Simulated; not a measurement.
Cd2SO, ordered on the zincblende lattice (P-4m2) with 4 atoms a cell, relaxed with r2SCAN. Space group P-4m2 (No. 115), tetragonal; a = 3.919 Å, c = 5.288 Å in the conventional setting, 20.30 Å³ an atom. O is surrounded by 4 Cd at 2.23 Å; Cd is surrounded by 2 O at 2.23 Å and 2 S at 2.51 Å; S is surrounded by 4 Cd at 2.51 Å.

The axes x, y and z are those of this cell:
```
CELL_PARAMETERS angstrom
3.91897 0.00000 0.00000
0.00000 3.91897 0.00000
0.00000 0.00000 5.28804
ATOMIC_POSITIONS crystal
O 0.00000 0.00000 0.00000
Cd 0.00000 0.50000 0.79685
S 0.50000 0.50000 0.50000
Cd 0.50000 0.00000 0.20315
```

Unstrained: r2SCAN gives a direct gap of 0.371 eV at Γ. HSE06 gives a direct gap of 1.016 eV at Γ. Meshes: r2SCAN 6×6×6, HSE06 4×4×4. Strains are changes of length per length. After each strain the atoms were relaxed again with r2SCAN within the symmetry that the strain leaves, so tilts or polar shifts that break it weren't tested; points keep the names that they have in the unstrained zone. These are computed values for a spin-unpolarised cell that may be hypothetical; none is a measurement.

Question: Estimate what biaxial +5.4 % in x and y, z held does to the gap.

Answer: r2SCAN: the gap goes from 0.371 to 0.335 eV (-0.036 eV); with r2SCAN the top three valence levels at Γ, grouped 2+1 from the top over 98 meV, become 1+2 over 67 meV. HSE06: the gap goes from 1.016 to 1.015 eV (-0.001 eV). The r2SCAN energy rises by 58.3 meV an atom.

Question: For epitaxial +5.56 % in the xy plane, how far does the free direction move, and what happens to the gap?

Answer: The normal strain at zero normal stress is -11.50 %, 2.07 of the in-plane strain with the sign turned. r2SCAN: the gap goes from 0.371 to 0.496 eV (+0.125 eV); with r2SCAN the top three valence levels at Γ, grouped 2+1 from the top over 98 meV, become 1+2 over 292 meV. HSE06: the gap goes from 1.016 to 1.225 eV (+0.209 eV).

Spin-orbit coupling is left out.

The meshes of the hybrids are coarse, so their gaps aren't converged to the digits shown.

The splittings at Γ are without spin-orbit coupling, which regroups them where it is of like size or larger.

Time and hardware: 9 timed runs behind this (inputs of 4 atoms) took 7.5 to 80 s of wall time each (median 38 s), on 2 to 4 threads (processor not recorded). Among them: r2SCAN single point (3 runs), 7.5 to 14 s each on 2 to 4 threads; r2SCAN relaxation, 43 s on 2 threads; HSE06 single point (3 runs), 43 to 80 s each on 2 to 4 threads. The times give a sense of scale, and aren't a controlled comparison. The program was a development build.
